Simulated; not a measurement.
## Ni, dhcp: geometry optimisation

Computed with DFT, BLYP, plane waves (420 eV) with PAW, scalar-relativistic. The PAW files were generated under PBE, with cores re-solved for the functional.

k-point mesh 14×14×4, Fermi-Dirac smearing 0.05 eV, starting moments 0.80 ×2, -0.80 ×2 μB. Cell and atoms relax.

Starting structure:

```
Ni
1.0
     2.49176    0.00000    0.00000
    -1.24588    2.15792    0.00000
     0.00000    0.00000    8.13807
Ni
4
Direct
  0.00000 0.00000 0.00000
  0.00000 0.00000 0.50000
  0.33333 0.66667 0.25000
  0.66667 0.33333 0.75000
```

Task: The pressure at the start is 8.7 GPa. By how much does the volume change?

Result: From 10.94 to 11.46 Å³ per atom, 4.8 %. The final cell has a = 2.528 Å, c = 8.284 Å (c/a = 3.277).

Task: How much energy does the relaxation gain?

Result: 13.7 meV per atom.

Task: Which magnetic state does it end in?

Result: ferromagnetic, net 0.63 μB per atom; moments -0.67 ×2, -0.66 ×2 μB.

Timing: the BLYP relaxation behind this (4 atoms in its input) took 67 s (wall time) on 2 threads of AMD EPYC 7R43 (Zen 3). The host was shared with other jobs. The program was a development build.
